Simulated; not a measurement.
All numbers below come from an electronic-structure code, DFT PBE, scalar-relativistic, plane waves, PAW. Settings: cutoff 420 eV, Γ-centred meshes spaced at most about 0.3 Å⁻¹, and about 0.25 Å⁻¹ or finer for metals (2π included), Gaussian smearing. No spin polarisation.

Temperature and zero-point effects are left out.

Two relaxed structures of In2GaN3:

A.

```cif
data_structure
_symmetry_space_group_name_H-M 'P6_3mc'
_symmetry_Int_Tables_number 186
_cell_length_a 3.4592
_cell_length_b 3.4592
_cell_length_c 16.9336
_cell_angle_alpha 90.000
_cell_angle_beta 90.000
_cell_angle_gamma 120.000
_cell_volume 175.48
loop_
_atom_site_label
_atom_site_type_symbol
_atom_site_symmetry_multiplicity
_atom_site_Wyckoff_symbol
_atom_site_fract_x
_atom_site_fract_y
_atom_site_fract_z
_atom_site_occupancy
In1 In 2 b 0.66667 0.33333 0.50481 1
In2 In 2 b 0.66667 0.33333 0.82963 1
Ga1 Ga 2 b 0.66667 0.33333 0.16876 1
N1 N 2 b 0.66667 0.33333 0.28393 1
N2 N 2 b 0.66667 0.33333 0.63479 1
N3 N 2 b 0.66667 0.33333 0.95808 1
```

B.

```cif
data_structure
_symmetry_space_group_name_H-M 'P-3m1'
_symmetry_Int_Tables_number 164
_cell_length_a 3.2276
_cell_length_b 3.2276
_cell_length_c 7.9323
_cell_angle_alpha 90.000
_cell_angle_beta 90.000
_cell_angle_gamma 120.000
_cell_volume 71.56
loop_
_atom_site_label
_atom_site_type_symbol
_atom_site_symmetry_multiplicity
_atom_site_Wyckoff_symbol
_atom_site_fract_x
_atom_site_fract_y
_atom_site_fract_z
_atom_site_occupancy
In1 In 2 d 0.33333 0.66667 0.17406 1
Ga1 Ga 1 b 0.00000 0.00000 0.50000 1
N1 N 2 d 0.33333 0.66667 0.64815 1
N2 N 1 a 0.00000 0.00000 0.00000 1
```

Question: Which form is favoured at zero pressure, and by what margin per atom?

Answer: A is lower, by 290 meV/atom. A has In and Ga ordered on wurtzite sites, space group P6_3mc (No. 186), 14.6 Å³/atom and no gap on its mesh; B has In and Ga ordered on rock salt sites, space group P-3m1 (No. 164), 11.9 Å³/atom and a gap of 0.23 eV. Counting N atoms around Ga and In (those within 1.25 times the shortest such distance or 1.15 times the sum of covalent radii), A has In 4, Ga 4 and B has In 6, Ga 6. The lower one is the more open, so pressure narrows the difference. In A, In on its first site is surrounded by 4 N at 2.15–2.20 Å; Ga has 1 N at 1.95 Å and 3 N at 2.08 Å; N on its first site is surrounded by 1 Ga at 1.95 Å and 3 In at 2.14 Å; 3 more sites not described. In B, In is surrounded by 6 N at 2.32–2.34 Å; around Ga lie 6 N at 2.20 Å; N on a site of symmetry 3m is surrounded by 3 Ga at 2.20 Å and 3 In at 2.34 Å; 1 more site not described. Both come from invented guesses. The lowest form computed isn't among them: it has In and Ga ordered on zinc blende sites, space group I-4m2 (No. 119), 14.5 Å³/atom and lies 15 meV/atom below the best shown.

Kohn–Sham gaps at this level usually fall short of measured ones. The zero gap of P6_3mc may come from the functional, which often closes small gaps. Cells relaxed within their symmetry can be saddle points. Some structure types and database cells were kept out of the candidates from the start, so a known form may be missing.
